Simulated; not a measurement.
# (10,0) C nanotube: bands by functional and under strain, part 3 of 4

Aim: is the (10,0) C nanotube a metal or a semiconductor?

DFT PBE, plane waves, PAW; relaxation of a wire's period (the session's first sound run).

So far, band gap (eV): step 3 (bands of the perfect wire, PBE) 0.763; step 4 (LDA PBE, k-mesh 1×1×15) 0.754; step 5 (PBEsol PBE, k-mesh 1×1×15) 0.765; step 6 (r2SCAN PBE, cutoff 500 eV, k-mesh 1×1×15) 0.819.

## 8. At a strained period, period over the relaxed period 1.06, k-mesh 1×1×14

This step: DFT PBE, plane waves, PAW; relaxation at a fixed period.

The period is set to 1.06 times the relaxed one and the atoms relax within it: strain changes bond lengths and angles, which shifts the bands against each other. Against the first PBE run of this kind, the mesh along the wire has 14 points against 19.

The cell differs from the one that the last finished run ended in (c 4.272 → 4.529 Å).

input.yaml

```yaml
crystal:
  lattice:
    - [14.629, 0.0, 0.0]
    - [0.0, 14.629, 0.0]
    - [0.0, 0.0, 4.5287295766]
  atoms:
    - { symbol: C, position: [0.229515674, 0.5, 0.000245747] }
    - { symbol: C, position: [0.281174908, 0.658985832, 0.000247177] }
    - { symbol: C, position: [0.281174908, 0.341014168, 0.000247177] }
    - { symbol: C, position: [0.416415793, 0.75724534, 0.000248918] }
    - { symbol: C, position: [0.416415793, 0.24275466, 0.000248918] }
    - { symbol: C, position: [0.583584207, 0.75724534, 0.000248918] }
    - { symbol: C, position: [0.583584207, 0.24275466, 0.000248918] }
    - { symbol: C, position: [0.718825092, 0.658985832, 0.000247177] }
    - { symbol: C, position: [0.718825092, 0.341014168, 0.000247177] }
    - { symbol: C, position: [0.770484326, 0.5, 0.000245747] }
    - { symbol: C, position: [0.229515674, 0.5, 0.333087587] }
    - { symbol: C, position: [0.281174908, 0.658985832, 0.333086157] }
    - { symbol: C, position: [0.281174908, 0.341014168, 0.333086157] }
    - { symbol: C, position: [0.416415793, 0.75724534, 0.333084415] }
    - { symbol: C, position: [0.416415793, 0.24275466, 0.333084415] }
    - { symbol: C, position: [0.583584207, 0.75724534, 0.333084415] }
    - { symbol: C, position: [0.583584207, 0.24275466, 0.333084415] }
    - { symbol: C, position: [0.718825092, 0.658985832, 0.333086157] }
    - { symbol: C, position: [0.718825092, 0.341014168, 0.333086157] }
    - { symbol: C, position: [0.770484326, 0.5, 0.333087587] }
    - { symbol: C, position: [0.24275466, 0.583584207, 0.500248918] }
    - { symbol: C, position: [0.24275466, 0.416415793, 0.500248918] }
    - { symbol: C, position: [0.341014168, 0.718825092, 0.500247177] }
    - { symbol: C, position: [0.341014168, 0.281174908, 0.500247177] }
    - { symbol: C, position: [0.5, 0.770484326, 0.500245747] }
    - { symbol: C, position: [0.5, 0.229515674, 0.500245747] }
    - { symbol: C, position: [0.658985832, 0.718825092, 0.500247177] }
    - { symbol: C, position: [0.658985832, 0.281174908, 0.500247177] }
    - { symbol: C, position: [0.75724534, 0.583584207, 0.500248918] }
    - { symbol: C, position: [0.75724534, 0.416415793, 0.500248918] }
    - { symbol: C, position: [0.24275466, 0.583584207, 0.833084415] }
    - { symbol: C, position: [0.24275466, 0.416415793, 0.833084415] }
    - { symbol: C, position: [0.341014168, 0.718825092, 0.833086157] }
    - { symbol: C, position: [0.341014168, 0.281174908, 0.833086157] }
    - { symbol: C, position: [0.5, 0.770484326, 0.833087587] }
    - { symbol: C, position: [0.5, 0.229515674, 0.833087587] }
    - { symbol: C, position: [0.658985832, 0.718825092, 0.833086157] }
    - { symbol: C, position: [0.658985832, 0.281174908, 0.833086157] }
    - { symbol: C, position: [0.75724534, 0.583584207, 0.833084415] }
    - { symbol: C, position: [0.75724534, 0.416415793, 0.833084415] }
kpoints:
  mp_grid: { grid: [1, 1, 14] }
  band_path: { path: ["Γ", Z], npoints: 50 }
scf:
  occupations: { method: fermi_dirac, width: 0.05 }
hamiltonian:
  xc: pbe
relax:
  max_steps: 40
  f_tol: 0.02
output:
  stress: true
```

Launch:

```
dft run input.yaml --threads 4 --pin off --max-ram 16384MiB --backend cpu --events-out ev --progress --plain --runs-dir out
```

Numbers of over 12 decimals in the logs are rounded to 6 here.

The program printed:

```text
Warning: output.stress: scf.convergence.dr2_threshold = 1e-7 eV (the SCF's general default) is looser than the 4e-9 eV advised for a printed stress (1e-10 eV for each atom of the cell: 40). What an SCF threshold leaves in a stress goes as its square root, and in the free energy as the threshold itself, and one threshold admits the most on a small cell: [figures from the program's tests cut] Every solve of this run an [...]
[...]
Crystal: 40 atoms, lattice volume = 969.183 Å³
Basis set: ecut = 420 eV, 19019 PW (Γ), exchange–correlation on 200×200×64 points (8 copies of the dense FFT grid, shifted against one another)
Bands: 120, of which v1, the nominal top of the filled ones, is band 80 counted from 1 (79 counted from 0)
Symmetry: 16 space group operations
[...]
k-points: 8 of 14
[...]
SCF iter   1: F=—  HF=-10028.859457 eV  |F-HF|=—  |Δ(HF+E_count)|=         —  Δρ=2.13e-3  dr2=4.25e-2  ethr=1.77e-3  ⟨swp⟩=12.6  Hψ=6690  notcnv=0  defer=93
[...]
SCF iter   6: F=-10028.875383 eV  HF=-10028.875383 eV  |F-HF|=1.82e-7  |Δ(HF+E_count)|=   4.66e-7  Δρ=4.35e-6  dr2=2.74e-7  ethr=9.16e-10  ⟨swp⟩=2.0  Hψ=2773  notcnv=0
SCF 1 converged in 6 iterations: F = -10028.875383 eV  dr2 = 2.74e-7
[...]
relax step   1: F+E_penalty+E_count = -10028.87538327 eV  Δ(F+E_penalty+E_count) = +0.000e0 eV  max|allowed force component| = 2.679e-1 eV/Å  Δτ_max = 0.0000 Å  (6 SCF iters, dr2 threshold 1.00e-5 eV, accepted)
[...]
SCF iter   5: F=-10028.974655 eV  HF=-10028.974655 eV  |F-HF|=5.95e-7  |Δ(HF+E_count)|=   1.64e-5  Δρ=8.94e-6  dr2=1.04e-6  ethr=2.80e-9  ⟨swp⟩=5.0  Hψ=3359  notcnv=0
SCF 2 converged in 5 iterations: F = -10028.974655 eV  dr2 = 1.04e-6
[...]
relax step   2: F+E_penalty+E_count = -10028.97465469 eV  Δ(F+E_penalty+E_count) = -9.927e-2 eV  max|allowed force component| = 9.614e-2 eV/Å  Δτ_max = 0.0303 Å  (5 SCF iters, dr2 threshold 4.48e-6 eV, accepted)
SCF iter   1: F=—  HF=-10028.981003 eV  |F-HF|=—  |Δ(HF+E_count)|=         —  Δρ=9.82e-4  dr2=7.80e-3  ethr=4.93e-5  ⟨swp⟩=3.4  Hψ=2059  notcnv=0  defer=244
[...]
SCF iter   5: F=-10028.978029 eV  HF=-10028.978029 eV  |F-HF|=3.25e-7  |Δ(HF+E_count)|=   3.91e-7  Δρ=4.14e-6  dr2=3.68e-7  ethr=3.61e-10  ⟨swp⟩=4.0  Hψ=2760  notcnv=0
SCF 3 converged in 5 iterations: F = -10028.978029 eV  dr2 = 3.68e-7
relax step   3: F+E_penalty+E_count = -10028.97802909 eV  Δ(F+E_penalty+E_count) = -3.374e-3 eV  max|allowed force component| = 3.172e-2 eV/Å  Δτ_max = 0.0052 Å  (5 SCF iters, dr2 threshold 5.78e-7 eV, accepted)
SCF iter   1: F=—  HF=-10028.979139 eV  |F-HF|=—  |Δ(HF+E_count)|=         —  Δρ=1.73e-4  dr2=2.37e-4  ethr=9.78e-7  ⟨swp⟩=2.2  Hψ=1828  notcnv=0  defer=244
[...]
SCF iter   5: F=-10028.978305 eV  HF=-10028.978305 eV  |F-HF|=1.30e-8  |Δ(HF+E_count)|=   1.50e-8  Δρ=1.14e-6  dr2=2.22e-8  ethr=6.25e-11  ⟨swp⟩=4.0  Hψ=2814  notcnv=0
SCF 4 converged in 5 iterations: F = -10028.978305 eV  dr2 = 2.22e-8
relax step   4: F+E_penalty+E_count = -10028.97830532 eV  Δ(F+E_penalty+E_count) = -2.762e-4 eV  max|allowed force component| = 3.492e-4 eV/Å  Δτ_max = 0.0007 Å  (5 SCF iters, accepted)
[...]
the search or the solves at the SCF's close seem to have found levels that the self-consistency loop had missed (the run counts 2). By its estimate they hold under 1e-12 electrons; where the run keeps them, the occupations were computed again with them
[...]
SCF converged after 5 iterations
Free energy (F): -10028.978305 eV
[...]
Internal energy: -10028.978299 eV  (E = F + TS)
E sigma→0 (E₀):  -10028.978302 eV
Entropy (-TS):   -0.000006 eV (-0.000 meV/atom)
Fermi energy:    -0.151411 eV
[...]
--- Forces (eV/Å), atoms counted from 1 ---
  atom   1  C     -0.00010715    -0.00000000    -0.00034923
  atom   2  C     -0.00007099     0.00009796    -0.00026693
  atom   3  C     -0.00007099    -0.00009796    -0.00026693
  atom   4  C     -0.00016054     0.00008846    -0.00015735
  atom   5  C     -0.00016054    -0.00008846    -0.00015735
  atom   6  C      0.00016054     0.00008846    -0.00015735
  atom   7  C      0.00016054    -0.00008846    -0.00015735
  atom   8  C      0.00007099     0.00009796    -0.00026693
  atom   9  C      0.00007099    -0.00009796    -0.00026693
  atom  10  C      0.00010715    -0.00000000    -0.00034923
  atom  11  C     -0.00010715    -0.00000000     0.00034923
  atom  12  C     -0.00007099     0.00009796     0.00026693
  atom  13  C     -0.00007099    -0.00009796     0.00026693
  atom  14  C     -0.00016054     0.00008846     0.00015735
  atom  15  C     -0.00016054    -0.00008846     0.00015735
  atom  16  C      0.00016054     0.00008846     0.00015735
  atom  17  C      0.00016054    -0.00008846     0.00015735
  atom  18  C      0.00007099     0.00009796     0.00026693
  atom  19  C      0.00007099    -0.00009796     0.00026693
  atom  20  C      0.00010715    -0.00000000     0.00034923
  atom  21  C     -0.00008846     0.00016054    -0.00015735
  atom  22  C     -0.00008846    -0.00016054    -0.00015735
  atom  23  C     -0.00009796     0.00007099    -0.00026693
  atom  24  C     -0.00009796    -0.00007099    -0.00026693
  atom  25  C      0.00000000     0.00010715    -0.00034923
  atom  26  C     -0.00000000    -0.00010715    -0.00034923
  atom  27  C      0.00009796     0.00007099    -0.00026693
  atom  28  C      0.00009796    -0.00007099    -0.00026693
  atom  29  C      0.00008846     0.00016054    -0.00015735
  atom  30  C      0.00008846    -0.00016054    -0.00015735
  atom  31  C     -0.00008846     0.00016054     0.00015735
  atom  32  C     -0.00008846    -0.00016054     0.00015735
  atom  33  C     -0.00009796     0.00007099     0.00026693
  atom  34  C     -0.00009796    -0.00007099     0.00026693
  atom  35  C      0.00000000     0.00010715     0.00034923
  atom  36  C     -0.00000000    -0.00010715     0.00034923
  atom  37  C      0.00009796     0.00007099     0.00026693
  atom  38  C      0.00009796    -0.00007099     0.00026693
  atom  39  C      0.00008846     0.00016054     0.00015735
  atom  40  C      0.00008846    -0.00016054     0.00015735
  max |Σ_I F_I| component: 1.08e-19 eV/Å
--- Stress (GPa, compression-positive) ---
       -0.000287      -0.000000       0.000000
       -0.000000      -0.000287       0.000000
        0.000000       0.000000     -20.307496
  P = ⅓ Tr σ = -6.7694 GPa (-67.694 kbar)
--- Band table (eV; the first three rows and the last of 8) ---
  k-point 0: bands = [... 76 lower, -0.9976, -0.9976, -0.7154, -0.7109, 0.4277, 0.4277, 0.4320, 0.5087, ... 36 higher]
  k-point 1: bands = [... 76 lower, -1.2151, -1.2151, -0.8168, -0.8129, 0.5941, 0.5961, 0.6106, 0.6497, ... 36 higher]
  k-point 2: bands = [... 76 lower, -1.6665, -1.6665, -1.0656, -1.0627, 0.7997, 0.8036, 1.0691, 1.1153, ... 36 higher]
  k-point 7: bands = [... 76 lower, -2.7556, -2.7556, -2.0101, -2.0101, 1.5106, 1.5106, 2.3622, 2.3622, ... 36 higher]
--- Relaxed structure (4 steps of the walk, 4 accepted, 0 SCFs on fresh bases) ---
  F+E_penalty+E_count = -10028.97830532 eV   max|allowed force component| = 3.492e-4 eV/Å
  atoms:
    - { symbol: C, position: [0.231881, 0.5, 0.0011874] }
    - { symbol: C, position: [0.283089, 0.657595, 0.00118723] }
    - { symbol: C, position: [0.283089, 0.342405, 0.00118723] }
    - { symbol: C, position: [0.417147, 0.754996, 0.00118951] }
    - { symbol: C, position: [0.417147, 0.245004, 0.00118951] }
    - { symbol: C, position: [0.582853, 0.754996, 0.00118951] }
    - { symbol: C, position: [0.582853, 0.245004, 0.00118951] }
    - { symbol: C, position: [0.716911, 0.657595, 0.00118723] }
    - { symbol: C, position: [0.716911, 0.342405, 0.00118723] }
    - { symbol: C, position: [0.768119, 0.5, 0.0011874] }
    - { symbol: C, position: [0.231881, 0.5, 0.332146] }
    - { symbol: C, position: [0.283089, 0.657595, 0.332146] }
    - { symbol: C, position: [0.283089, 0.342405, 0.332146] }
    - { symbol: C, position: [0.417147, 0.754996, 0.332144] }
    - { symbol: C, position: [0.417147, 0.245004, 0.332144] }
    - { symbol: C, position: [0.582853, 0.754996, 0.332144] }
    - { symbol: C, position: [0.582853, 0.245004, 0.332144] }
    - { symbol: C, position: [0.716911, 0.657595, 0.332146] }
    - { symbol: C, position: [0.716911, 0.342405, 0.332146] }
    - { symbol: C, position: [0.768119, 0.5, 0.332146] }
    - { symbol: C, position: [0.245004, 0.582853, 0.501190] }
    - { symbol: C, position: [0.245004, 0.417147, 0.501190] }
    - { symbol: C, position: [0.342405, 0.716911, 0.501187] }
    - { symbol: C, position: [0.342405, 0.283089, 0.501187] }
    - { symbol: C, position: [0.5, 0.768119, 0.501187] }
    - { symbol: C, position: [0.5, 0.231881, 0.501187] }
    - { symbol: C, position: [0.657595, 0.716911, 0.501187] }
    - { symbol: C, position: [0.657595, 0.283089, 0.501187] }
    - { symbol: C, position: [0.754996, 0.582853, 0.501190] }
    - { symbol: C, position: [0.754996, 0.417147, 0.501190] }
    - { symbol: C, position: [0.245004, 0.582853, 0.832144] }
    - { symbol: C, position: [0.245004, 0.417147, 0.832144] }
    - { symbol: C, position: [0.342405, 0.716911, 0.832146] }
    - { symbol: C, position: [0.342405, 0.283089, 0.832146] }
    - { symbol: C, position: [0.5, 0.768119, 0.832146] }
    - { symbol: C, position: [0.5, 0.231881, 0.832146] }
    - { symbol: C, position: [0.657595, 0.716911, 0.832146] }
    - { symbol: C, position: [0.657595, 0.283089, 0.832146] }
    - { symbol: C, position: [0.754996, 0.582853, 0.832144] }
    - { symbol: C, position: [0.754996, 0.417147, 0.832144] }
```

Elapsed: 2.6 min, on 4 threads of Arm Neoverse V1, shared host; peak memory 4.2 GiB.

Step by step:

```
step  energy less that of the first step (eV)  largest force component (eV/Å)
   1                                   0.0000                          0.2679
   2                                  -0.0993                          0.0961
   3                                  -0.1026                          0.0317
   4                                  -0.1029                          0.0003
```

The run keeps the 16 symmetry operations that it works with, so distortions that break them were not tested.

The atoms that moved most (Å):

```
atom      dx      dy      dz  length
 C18  -0.028  -0.020  -0.004   0.035
 C37  -0.020  -0.028  -0.004   0.035
 C12   0.028  -0.020  -0.004   0.035
 C38  -0.020   0.028  -0.004   0.035
 C19  -0.028   0.020  -0.004   0.035
 C33   0.020  -0.028  -0.004   0.035
 C13   0.028   0.020  -0.004   0.035
 C34   0.020   0.028  -0.004   0.035
```

Final coordinates:

```xyz
40
Lattice="14.6290 0.0000 0.0000 0.0000 14.6290 0.0000 0.0000 0.0000 4.5287" Properties=species:S:1:pos:R:3
C     3.3922    7.3145    0.0054
C     4.1413    9.6200    0.0054
C     4.1413    5.0090    0.0054
C     6.1024   11.0448    0.0054
C     6.1024    3.5842    0.0054
C     8.5266   11.0448    0.0054
C     8.5266    3.5842    0.0054
C    10.4877    9.6200    0.0054
C    10.4877    5.0090    0.0054
C    11.2368    7.3145    0.0054
C     3.3922    7.3145    1.5042
C     4.1413    9.6200    1.5042
C     4.1413    5.0090    1.5042
C     6.1024   11.0448    1.5042
C     6.1024    3.5842    1.5042
C     8.5266   11.0448    1.5042
C     8.5266    3.5842    1.5042
C    10.4877    9.6200    1.5042
C    10.4877    5.0090    1.5042
C    11.2368    7.3145    1.5042
C     3.5842    8.5266    2.2698
C     3.5842    6.1024    2.2698
C     5.0090   10.4877    2.2697
C     5.0090    4.1413    2.2697
C     7.3145   11.2368    2.2697
C     7.3145    3.3922    2.2697
C     9.6200   10.4877    2.2697
C     9.6200    4.1413    2.2697
C    11.0448    8.5266    2.2698
C    11.0448    6.1024    2.2698
C     3.5842    8.5266    3.7686
C     3.5842    6.1024    3.7686
C     5.0090   10.4877    3.7686
C     5.0090    4.1413    3.7686
C     7.3145   11.2368    3.7686
C     7.3145    3.3922    3.7686
C     9.6200   10.4877    3.7686
C     9.6200    4.1413    3.7686
C    11.0448    8.5266    3.7686
C    11.0448    6.1024    3.7686
```

Numbers from this step:

```
band gap : 1.139 eV
```

Electronic bands along the path, in eV, zero at the Fermi level; v1 is the highest filled band, c1 the lowest empty one:

```
  point     v4     v3     v2     v1    c1    c2    c3    c4
      Γ  -0.85  -0.85  -0.56  -0.56  0.58  0.58  0.58  0.66
halfway  -2.01  -2.01  -1.41  -1.41  1.36  1.36  2.06  2.06
      Z  -2.60  -2.60  -1.86  -1.86  1.66  1.66  2.51  2.51
```

The gap is 1.14 eV, against 0.763 eV under PBE at the relaxed period.

## 9. Strain along the wire, period over the relaxed period 0.97, k-mesh 1×1×15

The period is set to 0.97 times the relaxed one and the atoms relax within it: strain changes bond lengths and angles, which shifts the bands against each other. Against the first PBE run of this kind, the mesh along the wire has 15 points against 19.

The cell differs from the one that the last finished run ended in (c 4.529 → 4.144 Å).

input.yaml, as its differences from that of step 8:

```diff
@@ -4,3 +4,3 @@
     - [0.0, 14.629, 0.0]
-    - [0.0, 0.0, 4.5287295766]
+    - [0.0, 0.0, 4.1442148012]
   atoms:
@@ -47,3 +47,3 @@
 kpoints:
-  mp_grid: { grid: [1, 1, 14] }
+  mp_grid: { grid: [1, 1, 15] }
   band_path: { path: ["Γ", Z], npoints: 50 }
```

The program printed:

```text
[...]
Crystal: 40 atoms, lattice volume = 886.894 Å³
Basis set: ecut = 420 eV, 17313 PW (Γ), exchange–correlation on 200×200×60 points (8 copies of the dense FFT grid, shifted against one another)
Bands: 120, of which v1, the nominal top of the filled ones, is band 80 counted from 1 (79 counted from 0)
Symmetry: 16 space group operations
[...]
- { symbol: C, position: [0.584095, 0.758815, -0.000989252] }
    - { symbol: C, position: [0.584095, 0.241185, -0.000989252] }
    - { symbol: C, position: [0.720162, 0.659957, -0.000991566] }
[...]
- { symbol: C, position: [0.659957, 0.720162, 0.834325] }
    - { symbol: C, position: [0.659957, 0.279838, 0.834325] }
    - { symbol: C, position: [0.758815, 0.584095, 0.834323] }
    - { symbol: C, position: [0.758815, 0.415905, 0.834323] }
[key lines of the parts left out:]
SCF converged after 4 iterations
Free energy (F): -10031.590827 eV
Fermi energy:    0.310246 eV
P = ⅓ Tr σ = 4.1606 GPa (41.606 kbar)
```

Run time: 2.4 min. Hardware: 4 threads; peak memory 3.9 GiB.

Step by step:

```
step  energy less that of the first step (eV)  largest force component (eV/Å)
   1                                   0.0000                          0.5453
   2                                  -0.0778                          0.2586
   3                                  -0.0916                          0.0029
   4                                  -0.0916                          0.0026
```

The run keeps the 16 symmetry operations that it works with, so distortions that break them were not tested.

The atoms that moved most (Å):

```
atom      dx      dy      dz  length
 C23  -0.014   0.020  -0.005   0.025
  C9   0.020  -0.014  -0.005   0.025
 C27   0.014   0.020  -0.005   0.025
  C8   0.020   0.014  -0.005   0.025
 C24  -0.014  -0.020  -0.005   0.025
  C3  -0.020  -0.014  -0.005   0.025
 C28   0.014  -0.020  -0.005   0.025
  C2  -0.020   0.014  -0.005   0.025
```

Final coordinates:

```xyz
40
Lattice="14.6290 0.0000 0.0000 0.0000 14.6290 0.0000 0.0000 0.0000 4.1442" Properties=species:S:1:pos:R:3
C     3.3334    7.3145   -0.0041
C     4.0938    9.6545   -0.0041
C     4.0938    4.9745   -0.0041
C     6.0843   11.1007   -0.0041
C     6.0843    3.5283   -0.0041
C     8.5447   11.1007   -0.0041
C     8.5447    3.5283   -0.0041
C    10.5352    9.6545   -0.0041
C    10.5352    4.9745   -0.0041
C    11.2956    7.3145   -0.0041
C     3.3334    7.3145    1.3855
C     4.0938    9.6545    1.3855
C     4.0938    4.9745    1.3855
C     6.0843   11.1007    1.3855
C     6.0843    3.5283    1.3855
C     8.5447   11.1007    1.3855
C     8.5447    3.5283    1.3855
C    10.5352    9.6545    1.3855
C    10.5352    4.9745    1.3855
C    11.2956    7.3145    1.3855
C     3.5283    8.5447    2.0680
C     3.5283    6.0843    2.0680
C     4.9745   10.5352    2.0680
C     4.9745    4.0938    2.0680
C     7.3145   11.2956    2.0680
C     7.3145    3.3334    2.0680
C     9.6545   10.5352    2.0680
C     9.6545    4.0938    2.0680
C    11.1007    8.5447    2.0680
C    11.1007    6.0843    2.0680
C     3.5283    8.5447    3.4576
C     3.5283    6.0843    3.4576
C     4.9745   10.5352    3.4576
C     4.9745    4.0938    3.4576
C     7.3145   11.2956    3.4576
C     7.3145    3.3334    3.4576
C     9.6545   10.5352    3.4576
C     9.6545    4.0938    3.4576
C    11.1007    8.5447    3.4576
C    11.1007    6.0843    3.4576
```

This step gave:

```yaml
energy_at_zero_smearing: -10031.5898 eV
band_gap: 0.4217 eV
```

The electronic bands at the labelled points (eV, zero at the Fermi level; v1 is the highest filled band, c1 the lowest empty one):

```
  point     v4     v3     v2     v1    c1    c2    c3    c4
      Γ  -1.13  -1.13  -0.21  -0.21  0.21  0.21  0.58  0.76
halfway  -2.27  -2.27  -1.74  -1.74  1.55  1.56  2.16  2.16
      Z  -3.02  -3.02  -2.37  -2.37  1.79  1.79  2.61  2.61
```

The gap is 0.422 eV, against 0.763 eV under PBE at the relaxed period.

(Part 3 of 4 ends here.)

[Logs are printed without paths, hosts, clocks, repeated set-up lines and the standing remarks that a program may print on its own settings, such as how far it seeks lower states.]

[Hosts, paths, dates, database ids (printed as entryN), source tags and the programs' standing remarks are cut or masked in the printed files.]
